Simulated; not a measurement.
# ErN: rattling a relaxed structure

The cell was reached from a generator's guess, though it ends in a space group that the part of the Crystallography Open Database at hand lists for this formula.

Method: DFT PBE, scalar-relativistic, plane waves, PAW, and for the lanthanide a 4f-in-core norm-conserving potential. Cutoff 770 eV; k points 12×12×12 on the computed 2-atom cell (Γ-centred); Gaussian smearing, width 0.01 eV; no spin polarisation.

The cell below (2 atoms, space group Fm-3m (No. 225)) is relaxed within its symmetry.

```
Er N
1.0
     0.00000    2.41587    2.41587
     2.41587    0.00000    2.41587
     2.41587    2.41587    0.00000
Er N
1 1
Direct
  0.00000 0.00000 0.00000
  0.50000 0.50000 0.50000
```

For the test a repeat of it with 4 atoms (edges 3.42, 3.42, 5.92 Å) was strained at random (σ = 1.5 % a component), the atoms were moved at random (σ = 0.10 Å), and all was relaxed again on a coarse 8×8×8 mesh (in the run’s order of axes) with 0.20 eV smearing, with no symmetry imposed.

Question: What happens?

Answer: It returns, within 1 meV/atom of the unmoved cell on that mesh and with the same symmetry when read at 0.1 Å. So it is stable against the distortions that fit this cell and that this random move excites. Modes that don't fit the cell aren't tested.

The lanthanide is trivalent by construction, without f bands, f moments or other valences.

Wall time of the runs, where recorded: PBE single point (4 atoms), 7.2 s; PBE cell relaxation (2 runs, 2 to 4 atoms), 12 s to 6.2 min each. They ran on one thread of Arm Neoverse V2. Launch command: `dft run input.yaml --threads 1 --pin off --max-ram 2816MiB --backend cpu --events-out ev --progress --plain --runs-dir out`. This isn't a like-for-like benchmark. The hosts were shared, and the program was a development build.
